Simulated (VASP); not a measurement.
HoS:

```
Ho S
1.0
     0.00000    2.73050    2.73050
     2.73050    0.00000    2.73050
     2.73050    2.73050    0.00000
Ho S
1 1
Direct
  0.50000 0.50000 0.50000
  0.00000 0.00000 0.00000
```

The cell comes from a database or a generator and needn't be the stable form of this composition.

Base run:

* Program: VASP 6.6.1
* Functional: LDA
* Potentials or basis: VASP PAW PBE potentials, release 64 (Ho, S)
* Cutoff: 520 eV
* k mesh: 6 × 6 × 6
* Occupations: gaussian, width 0.05 eV
* Spin: collinear spin, ferromagnetic start
* Starting moments: [4.0, 0.0] μB
* Hubbard terms: Ho f U = 8 eV

Its results: pressure -4.3 GPa; site moments Ho +3.94; S -0.01 μB.

Question: After a change of settings the same cell gave: pressure 1.6 GPa; site moments Ho +3.30; S -0.33 μB. Which change was it?
A. fixed moment from none to 2 μB
B. hubbard terms from Ho f U = 8 eV to Ho f U = 6 eV; fixed moment from none to 4 μB
C. hubbard terms from Ho f U = 8 eV to Ho f U = 6 eV
D. spin from collinear spin, ferromagnetic start to collinear spin, random start; moments at the start from [4.0, 0.0] to [-1.22, 0.0]

Answer: A.

Caveats: the magnetic or orbital state may not be the lowest; the PAW data sets were made with another functional, which shifts forces and pressure a little; the moment is held away from its start (some runs); the total moment is fixed, so each spin has its own Fermi level (some runs).

Time and hardware: 5 timed runs behind this (LDA+U single point; inputs of 2 atoms) took 40 s to 4.8 min of wall time each (median 41 s), on one MPI rank of Intel Xeon 6975P-C (Granite Rapids). Launch command: `mpirun -np 1 vasp_std > vasp.out`. The hosts were shared with other jobs.
